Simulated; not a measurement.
Base run

Input (lattice in Å, positions in fractions of it)
```yaml
crystal:
  lattice:
    - [4.709835, 0.018107, 2.697124]
    - [-4.690678, -0.039269, 2.664215]
    - [-0.05131, -6.960743, -2.65423]
  atoms:
    - { symbol: Hf, position: [0.097417, 0.06128, 0.159586] }
    - { symbol: Hf, position: [0.648918, 0.324728, 0.940576] }
    - { symbol: Hf, position: [0.005896, 0.201357, 0.663349] }
    - { symbol: Hf, position: [0.260833, 0.709745, 0.433042] }
    - { symbol: Ga, position: [0.241589, 0.590929, 0.046122] }
    - { symbol: Ga, position: [0.517336, 0.346545, 0.564152] }
    - { symbol: Ga, position: [0.72512, 0.678448, 0.317942] }
    - { symbol: Ga, position: [0.077055, 0.753756, 0.770326] }
    - { symbol: Ga, position: [0.613924, 0.778263, 0.821446] }
    - { symbol: Ga, position: [0.701742, 0.145583, 0.272922] }
kpoints:
  mp_grid: { grid: [3, 3, 2] }
hamiltonian:
  xc: r2scan
  pseudopotentials:
    kind: all_electron
    nuclear_model: point
    lapw: { basis_error: "0.25 meV" }
scf:
  occupations: { method: fermi_dirac, width: 0.15 }
  convergence: { dr2_threshold: "1e-9 eV" }
  max_iter: 300
output:
  forces: true
  stress: true
```

Method: r²SCAN, all-electron LAPW, point nucleus in a development build.

It gives a pressure of 0.40 GPa and an rms force of 1.202 eV/Å.

Task: What changes with a first-order correction from the scalar-relativistic equation to Dirac's equation for the inner shells Ga 2p, Hf 4p, Hf 4d and those below them?

Result: The pressure increases by 0.01 GPa, the forces move by 0.5 meV/Å (rms).

The k-mesh is coarse, so these values belong to this mesh and can lie far from the converged ones.
